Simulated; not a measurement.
## Ru, dhcp: geometry optimisation

Theory: DFT, RPBE, plane waves (420 eV) with PAW, scalar-relativistic. (PAW data from PBE, frozen cores regenerated.)

k-point mesh 13×13×4, Fermi-Dirac smearing 0.1 eV, no spin polarisation. Cell and atoms relax.

Starting structure:

```yaml
crystal:
  lattice:
    - [2.6763033576, 0.0, 0.0]
    - [-1.3381516788, 2.317746696, 0.0]
    - [0.0, 0.0, 8.7408067661]
  atoms:
    - { symbol: Ru, position: [0.0, 0.0, 0.0] }
    - { symbol: Ru, position: [0.0, 0.0, 0.5] }
    - { symbol: Ru, position: [0.3333333333, 0.6666666667, 0.25] }
    - { symbol: Ru, position: [0.6666666667, 0.3333333333, 0.75] }
hamiltonian:
  xc: rpbe
  pseudopotentials:
    kind: paw
    paw:
      Ru: "pseudopotentials/Ru.paw"
basis:
  ecutwfc: 420
  fft_grid_basis: typed
kpoints:
  mp_grid: { grid: [13, 13, 4], shift: [0, 0, 0] }
magnetization:
  spin_polarized: false
scf:
  occupations: { method: fermi_dirac, width: 0.1 }
relax:
  max_steps: 60
  f_tol: 0.01
  cell: {}
```

What cell does the relaxation end in?

P6_3/mmc with a = 2.723 Å, c = 8.743 Å (c/a = 3.210); 14.04 Å³ per atom against 13.55 at the start (3.6 %).

How much energy does the relaxation gain?

19.7 meV per atom.

Path of the relaxation (the plane waves are chosen anew near the end, which can shift the energy a little):

```csv
step,E − E(final) (meV/atom),V (Å³/atom),P (GPa),max force (eV/Å)
0,19.68,13.555,11.04,0.000
1,16.99,14.545,-9.29,0.000
2,0.40,14.081,-0.84,0.000
3,0.25,14.040,-0.01,0.000
4,0.00,14.040,-0.04,0.000
```

The RPBE relaxation behind this (4 atoms in its input) took 14 s of wall time on 2 threads (processor not recorded). The program was a development build.
